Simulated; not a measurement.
# Is this Si₂Sn₃ stable against decomposition?

These are results of DFT PBE, scalar-relativistic, plane waves, PAW, not measurements. All cells share a 420 eV cutoff and Γ-centred k meshes spaced about 0.3 Å⁻¹ or finer (0.25 for metals, 2π included). No spin polarisation.

The zero of energy is the elements' standard structures at the same level; no fitted shifts are applied. The references include grey tin.

All energies are static (0 K, no zero-point motion).

The competitors are the elements and 2 reference phases of this chemical system (from databases or known types: Si3Sn, Si7Sn), relaxed at the same level; other known phases may be missing.

The candidate was reached from: a cell proposed by chemical analogy.

```cif
data_structure
_symmetry_space_group_name_H-M 'R-3m:H'
_symmetry_Int_Tables_number 166
_cell_length_a 4.3635
_cell_length_b 4.3635
_cell_length_c 53.8611
_cell_angle_alpha 90.000
_cell_angle_beta 90.000
_cell_angle_gamma 120.000
_cell_volume 888.13
loop_
_atom_site_label
_atom_site_type_symbol
_atom_site_symmetry_multiplicity
_atom_site_Wyckoff_symbol
_atom_site_fract_x
_atom_site_fract_y
_atom_site_fract_z
_atom_site_occupancy
Si1 Si 6 c 0.00000 0.00000 0.78356 1
Si2 Si 6 c 0.00000 0.00000 0.82755 1
Sn1 Sn 6 c 0.33333 0.66667 0.69302 1
Sn2 Sn 6 c 0.66667 0.33333 0.95193 1
Sn3 Sn 6 c 0.66667 0.33333 0.89873 1
```

Problem. Where does it stand against these competitors?

Solution. Not stable. Its formation energy is 0.155 eV/atom. The lowest competing mixture at this composition is this:

| phase | space group | source | share of atoms | ΔE_f (eV/atom) |
| --- | --- | --- | --- | --- |
| Si | - | element | 0.4000 | -0.0007 |
| Sn | - | element | 0.6000 | 0.000 |

The lowest database cell of Si (-0.0007) lies slightly below the reference, hence the non-zero entry.

The mixture lies at 0.000 eV/atom, and the candidate lies 155 meV/atom above it. The candidate matches no cell in the subsets of the Crystallography Open Database and the Materials Project at hand. It is metastable at best. Phonons aren't part of this comparison.
